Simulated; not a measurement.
An ordered 6-atom cell of AlB2As3 on the zincblende lattice (I-4m2), relaxed with r2SCAN. Space group I-4m2 (No. 119), tetragonal; conventional cell a = 3.558 Å, c = 15.671 Å, 16.54 Å³ an atom. B has 4 As at 2.12–2.13 Å; As has 4 B at 2.13 Å; As has 2 B at 2.12 Å and 2 Al at 2.39 Å; Al has 4 As at 2.39 Å.

```
B As Al
1.0
    -1.77919    1.77919    7.83548
     1.77919   -1.77919    7.83548
     1.77919    1.77919   -7.83548
B As Al
2 3 1
Direct
  0.82449 0.82449 0.00000
  0.17551 0.17551 0.00000
  0.25000 0.75000 0.50000
  0.60140 0.10140 0.50000
  0.89860 0.39860 0.50000
  0.50000 0.50000 0.00000
```

4 runs of a PAW code on this cell differ in the functional (and in the settings that go with it). Levels are in eV from each run's valence top; v1 is the last filled band, c1 the first empty one.

Run A, mean stress -0.6 GPa (compression positive):

| point | v5 | v3 | v1 | c1 | c2 | c3 |
| --- | --- | --- | --- | --- | --- | --- |
| Γ | -2.95 | -0.57 | 0.00 | 1.38 | 1.51 | 2.80 |
| X | -5.12 | -4.91 | -4.03 | 1.34 | 1.75 | 3.02 |
| P | -5.20 | -4.76 | -4.16 | 1.76 | 2.15 | 2.28 |
| N | -3.90 | -2.69 | -0.63 | 1.99 | 3.08 | 3.98 |
| M | -2.76 | -2.54 | -0.66 | 1.30 | 1.64 | 2.46 |
| S | -2.86 | -2.63 | -0.62 | 2.22 | 2.62 | 4.08 |

Run B, mean stress 0.0 GPa (compression positive):

| point | v5 | v3 | v1 | c1 | c2 | c3 |
| --- | --- | --- | --- | --- | --- | --- |
| Γ | -2.85 | -0.58 | 0.00 | 0.94 | 1.09 | 2.30 |
| X | -4.90 | -4.73 | -3.86 | 1.00 | 1.38 | 2.63 |
| P | -4.97 | -4.58 | -3.99 | 1.41 | 1.78 | 1.86 |
| N | -3.75 | -2.62 | -0.60 | 1.52 | 2.54 | 3.49 |
| M | -2.67 | -2.47 | -0.65 | 0.90 | 1.20 | 2.00 |
| S | -2.77 | -2.55 | -0.59 | 1.74 | 2.13 | 3.57 |

Run C, mean stress +1.9 GPa (compression positive):

| point | v5 | v3 | v1 | c1 | c2 | c3 |
| --- | --- | --- | --- | --- | --- | --- |
| Γ | -2.74 | -0.58 | 0.00 | 0.69 | 0.86 | 1.97 |
| X | -4.73 | -4.55 | -3.69 | 0.70 | 1.12 | 2.27 |
| P | -4.80 | -4.40 | -3.81 | 1.11 | 1.45 | 1.63 |
| N | -3.65 | -2.54 | -0.55 | 1.22 | 2.23 | 3.16 |
| M | -2.67 | -2.39 | -0.62 | 0.63 | 0.98 | 1.71 |
| S | -2.67 | -2.47 | -0.54 | 1.45 | 1.82 | 3.23 |

Run D, mean stress -0.7 GPa (compression positive):

| point | v5 | v3 | v1 | c1 | c2 | c3 |
| --- | --- | --- | --- | --- | --- | --- |
| Γ | -2.99 | -0.56 | 0.00 | 2.04 | 2.18 | 3.47 |
| X | -5.19 | -4.97 | -4.08 | 2.00 | 2.42 | 3.71 |
| P | -5.27 | -4.82 | -4.21 | 2.43 | 2.82 | 2.96 |
| N | -3.96 | -2.72 | -0.65 | 2.65 | 3.76 | 4.67 |
| M | -2.81 | -2.57 | -0.67 | 1.97 | 2.31 | 3.13 |
| S | -2.89 | -2.66 | -0.64 | 2.88 | 3.30 | 4.78 |

Question: Match the runs to PBE, r2SCAN, HSE06, PBE0.

Answer: A is HSE06, B is r2SCAN, C is PBE, D is PBE0. In order of the gap: PBE 0.63, r2SCAN 0.90, HSE06 1.30, PBE0 1.97 eV. The stress vanishes for r2SCAN, which relaxed the cell.

Spin-unpolarised throughout. Whether this structure exists isn't addressed.

Spin-orbit coupling is left out.

The program warns that its thresholds are loose for a hybrid's stress.

Wall times with 6 atoms in the input: PBE band structure, 3.4 s; r2SCAN single point, 10 s; PBE relaxation, 17 s; r2SCAN relaxation, 21 s; HSE06 single point, 1.8 min; PBE0 single point, 1.9 min. They ran on 4 threads of AMD EPYC 9R45 (Zen 5). Launch command: `dft run input.yaml --threads 4 --pin off --max-ram 6451MiB --backend cpu --events-out ev --progress --plain --runs-dir out`. Each time covers all that its run computed. The hosts were shared with other jobs. The program was a development build.
